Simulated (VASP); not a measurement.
Runs of VASP 6.6.1 on PrS. Symmetry: Pm-3m, No. 221, cubic system. The conventional cell has a = 3.403 Å, b = 3.403 Å, c = 3.403 Å, α = 90.00°, β = 90.00°, γ = 90.00°. Pr (site symmetry m-3m) has 8 S at 2.95 Å as nearest neighbours. S (site symmetry m-3m) has 8 Pr at 2.95 Å as nearest neighbours. The cell comes from a database or a generator and needn't be the stable form of this composition.

```csv
level,gap on the mesh (eV),pressure (GPa),moment (μB),relaxed volume (Å³/atom)
RPBE+D3(BJ),none,0.1,(a),(b)
RPBE+D3,none,0.0,2.93,21.82
RPBE,none,0.0,2.93,22.77
RPBE+D4,none,0.1,2.92,21.18
```

Alike in all rows: task relaxation of cell and atoms; potentials or basis VASP PAW PBE potentials, release 64 (Pr, S); spin collinear, ferromagnetic start; cell relaxed; k mesh 6 × 6 × 6; cutoff (eV) 600; smearing fermi-dirac 0.05 eV.

Problem. Estimate the missing entries.

Solution. (a) 2.67; (b) 16.34.

Caveats: the magnetic or orbital state may not be the lowest; the PAW data sets were made with another functional, which shifts forces and pressure a little; spin-orbit coupling is left out, which moves the levels of the heavy elements; without U or exact exchange the f levels are misplaced, which can close gaps and shift moments and volumes; pairwise dispersion overbinds metals, which lowers pressure and volume (some runs); the volume moved by over 15 % at a fixed basis, so the end points are rough (some runs); the electronic state changed during the relaxation (some runs).

A k mesh can miss the band edges, and the runs leave out spin-orbit coupling on Pr.

A gap of «none» marks a metal or a gap under the smearing width.

Wall-clock times with 2 atoms in the input: RPBE+D4 cell relaxation, 3 min; RPBE+D3 cell relaxation, 4.4 min; RPBE cell relaxation, 5.3 min; RPBE+D3(BJ) cell relaxation, 6.4 min. They ran on one MPI rank of Intel Xeon Platinum 8375C (Ice Lake). Launch command: `mpirun -np 1 vasp_std > vasp.out`. Each time covers all that its run computed. The hosts were shared with other jobs.
